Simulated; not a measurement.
# NaCr: convergence with scf exx energy threshold

NaCr:

```xyz
2
Lattice="3.2638 0.0000 0.0000 0.0000 3.2638 0.0000 0.0000 0.0000 3.2638" Properties=species:S:1:pos:R:3 pbc="T T T"
Na    1.6319    1.6319    1.6319
Cr    0.0000    0.0000    0.0000
```

The cell was built by a generator and needn't be a form met in nature.

- Program: an electronic-structure code
- Task: convergence study
- Functional: HSE06
- Potentials or basis: built-in PAW
- Cutoff: 420 eV (not typed: the program's choice for these potentials)
- k mesh: 4 × 4 × 4
- Occupations: fermi-dirac, width 0.05 eV
- Spin: collinear spin, ferromagnetic start
- Starting moments: [0.0, 3.0] μB

These are the settings of the first run; the series varies scf exx energy threshold, with any setting tied to it.

Hardware: 2 threads of Arm Neoverse V2 (shared host).

| scf exx energy threshold | energy less the tightest run, at zero smearing (meV/atom) | SCF cycles | CPU time (s) | peak memory (GiB) |
| --- | --- | --- | --- | --- |
| 0.01 | 0.00 | 29 | 21 | 0.6 |
| 0.001 | 0.00 | 29 | 22 | 0.59 |
| 0.0001 | 0.00 | 29 | 21 | 0.6 |
| 1e-05 | 0.00 | 29 | 21 | 0.6 |
| 1e-06 | 0.00 | 31 | 23 | 0.6 |
| 1e-07 | 0.00 | 34 | 23 | 0.6 |

Against the tightest run, the energy stays within 1 meV/atom from 0.01 on. The tightest run that finished is the yardstick and may itself not be fully converged.

Caveat, for the tightest run too: the k mesh is coarse (spacing up to 0.48 Å⁻¹), so the values aren't converged, least of all with exact exchange; the magnetic or orbital state may not be the lowest.
